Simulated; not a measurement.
CsI in the rocksalt structure at its r2SCAN geometry, run in a plane-wave code at 4 levels of theory. These are computed values for a non-magnetic cell that may be hypothetical; none is a measurement.

The PBE+SOC input:
```yaml
crystal:
  lattice:
    - [0.0, 3.8932108127, 3.8932108127]
    - [3.8932108127, 0.0, 3.8932108127]
    - [3.8932108127, 3.8932108127, 0.0]
  atoms:
    - { symbol: Cs, position: [0.0, 0.0, 0.0] }
    - { symbol: I, position: [0.5, 0.5, 0.5] }
kpoints:
  mp_grid: { grid: [6, 6, 6] }
  band_path:
    path:
      - [0.0, 0.0, 0.0]
      - [0.5, 0.0, 0.5]
      - [0.625, 0.25, 0.625]
      - [0.375, 0.375, 0.75]
      - [0.5, 0.5, 0.5]
      - [0.5, 0.25, 0.75]
    npoints: 1
hamiltonian:
  xc: pbe
scf:
  occupations: { method: fixed }
  n_extra_bands: 8
magnetization:
  noncollinear: true
  spin_orbit: true
output:
  forces: true
  stress: true
  eigenvalues: true
```

Main results, then, where recorded, the levels near the gap in eV from the Fermi energy (columns number the bands from 0), one row a point of the path (Γ, X, U, K, L, W):
```
Crystal: 2 atoms, lattice volume = 118.019 Å³
Symmetry: 48 space group operations + 48 with time reversal
Magnetic group: BNS 225.117 (UNI 1619)
```
```
Basis set: ecut = 420 eV, 2277 PW (Γ)
k-points: 16 of 216
SCF 1 converged in 7 iterations: F = -13194.104816 eV  dr2 = 3.92e-8
Free energy (F): -13194.104816 eV
Fermi energy:    2.153146 eV
--- Stress (GPa, compression-positive) ---
        0.232357       0.000000       0.000000
        0.000000       0.232357       0.000000
        0.000000       0.000000       0.232357
  P = ⅓ Tr σ = 0.2324 GPa (2.324 kbar)
```
```tsv
band_20	band_21	band_22	band_23	band_24	band_25	band_26	band_27	band_28	band_29	band_30	band_31
-0.997	-0.997	0.000	0.000	0.000	0.000	3.613	3.613	5.354	5.354	5.354	5.354
-1.062	-1.062	-0.323	-0.323	-0.093	-0.093	4.172	4.172	5.597	5.597	6.699	6.699
-1.178	-1.178	-0.387	-0.387	-0.283	-0.283	4.794	4.794	6.366	6.366	6.491	6.491
-1.178	-1.178	-0.387	-0.387	-0.283	-0.283	4.794	4.794	6.366	6.366	6.491	6.491
-1.428	-1.428	-0.645	-0.645	-0.369	-0.369	5.559	5.559	6.045	6.045	7.065	7.065
-1.188	-1.188	-0.370	-0.370	-0.299	-0.299	5.369	5.369	5.427	5.427	6.412	6.412
```

With PBE+SOC the gap is 3.61 eV and direct, at Γ.

Q: In the first input these blocks are replaced (the band path and keys that only write files left aside):
```yaml
hamiltonian:
  xc: r2scan
scf:
  occupations: { method: fixed }
  n_extra_bands: 4
```
(magnetization left out)
What comes out?

A:
```
Basis set: ecut = 500 eV, 2975 PW (Γ)
k-points: 16 of 216
SCF 1 converged in 6 iterations: F = -13217.498367 eV  dr2 = 2.92e-9
Free energy (F): -13217.498367 eV
Fermi energy:    1.512223 eV
--- Stress (GPa, compression-positive) ---
        0.005077       0.000000       0.000000
        0.000000       0.005077       0.000000
        0.000000       0.000000       0.005077
  P = ⅓ Tr σ = 0.0051 GPa (0.051 kbar)
```
```tsv
band_10	band_11	band_12	band_13	band_14	band_15
0.000	0.000	0.000	4.477	6.175	6.175
-0.297	-0.096	-0.096	4.861	6.634	7.709
-0.370	-0.262	-0.213	5.505	7.153	7.510
-0.370	-0.262	-0.213	5.505	7.153	7.510
-0.766	-0.324	-0.324	6.279	6.840	7.983
-0.413	-0.221	-0.221	6.130	6.130	7.482
```
The r2SCAN gap is direct at Γ: 4.48 eV. The mean stress is close to zero (0.01 GPa).

Q: In the first input these blocks are replaced (the band path and keys that only write files left aside):
```yaml
kpoints:
  mp_grid: { grid: [4, 4, 4] }
hamiltonian:
  xc: r2scanh
scf:
  occupations: { method: fixed }
  n_extra_bands: 4
```
(magnetization left out)
What comes out?

A:
```
Basis set: ecut = 500 eV, 2975 PW (Γ)
k-points: 8 of 64
SCF 1 stopped early in 2 iterations: F = -13217.498409 eV  dr2 = 6.18e-4
SCF 2 converged in 5 iterations: F = -13217.690824 eV  dr2 = 9.40e-8
hybrid outer 1: dexx = +8.572e-5 eV, tail = 3.77e-7 eV
SCF 3 converged in 2 iterations: F = -13217.690825 eV  dr2 = 1.38e-9
hybrid outer 2: dexx = +3.706e-9 eV, tail = 6.64e-9 eV, Δε = 6.75e-4 eV
Free energy (F): -13217.690825 eV
Fermi energy:    1.126855 eV
--- Stress (GPa, compression-positive) ---
       -0.024474       0.000000       0.000000
        0.000000      -0.024474       0.000000
        0.000000       0.000000      -0.024474
  P = ⅓ Tr σ = -0.0245 GPa (-0.245 kbar)
```
```tsv
band_10	band_11	band_12	band_13	band_14	band_15
0.000	0.000	0.000	5.023	6.790	6.790
-0.311	-0.102	-0.102	5.442	7.220	8.364
-0.385	-0.274	-0.221	6.095	7.764	8.111
-0.385	-0.274	-0.221	6.095	7.764	8.111
-0.795	-0.336	-0.336	6.849	7.457	8.647
-0.429	-0.231	-0.231	6.731	6.731	8.086
```
r2SCANh gives a direct gap of 5.02 eV at Γ. The mean stress, 0.0 GPa, is small, and the program warns that its thresholds are loose for a hybrid's stress.

PBE0. Against the first input these blocks differ (the band path and keys that only write files left aside):
```yaml
kpoints:
  mp_grid: { grid: [4, 4, 4] }
hamiltonian:
  xc: pbe0
scf:
  occupations: { method: fixed }
  n_extra_bands: 4
```
(magnetization left out)

```
Basis set: ecut = 420 eV, 2277 PW (Γ)
k-points: 8 of 64
SCF 1 stopped early in 2 iterations: F = -13186.814596 eV  dr2 = 3.56e-5
SCF 2 stopped early in 5 iterations: F = -13194.739893 eV  dr2 = 2.08e-6
hybrid outer 1: dexx = +3.832e-3 eV, tail = 1.05e-5 eV
SCF 3 converged in 3 iterations: F = -13194.739908 eV  dr2 = 2.30e-9
hybrid outer 2: dexx = +9.202e-8 eV, tail = 8.50e-9 eV, Δε = 4.29e-3 eV
Free energy (F): -13194.739908 eV
Fermi energy:    0.754974 eV
--- Stress (GPa, compression-positive) ---
        0.092006       0.000000       0.000000
        0.000000       0.092006       0.000000
        0.000000       0.000000       0.092006
  P = ⅓ Tr σ = 0.0920 GPa (0.920 kbar)
```
```tsv
band_10	band_11	band_12	band_13	band_14	band_15
0.000	0.000	0.000	5.588	7.441	7.441
-0.321	-0.107	-0.107	6.142	7.696	8.899
-0.403	-0.283	-0.234	6.794	8.469	8.594
-0.403	-0.283	-0.234	6.794	8.469	8.594
-0.832	-0.355	-0.355	7.535	8.147	9.289
-0.454	-0.239	-0.239	7.431	7.431	8.543
```

With PBE0 the gap is 5.59 eV and direct, at Γ. The mean stress, +0.1 GPa, is small, and the program warns that its thresholds are loose for a hybrid's stress.

The hybrids run on coarser meshes, which limits their stresses and small splittings of levels.

Totals of different functionals, or with and without spin-orbit coupling, can't be compared.

Only the levels marked +SOC include spin-orbit coupling.

The meshes of the hybrids are coarse, so their gaps aren't converged to the digits shown.

Cost: 7 timed runs behind this (inputs of 2 atoms) took 2.4 to 73 s of wall time each (median 9.4 s), on 2 threads (processor not recorded). Among them: PBE band structure, 2.4 s; PBE relaxation, 3 s; r2SCAN single point, 4 s; r2SCAN relaxation, 11 s; PBE0 single point, 52 s; r2SCANh single point, 73 s. Each time covers all that its run computed. The program was a development build.
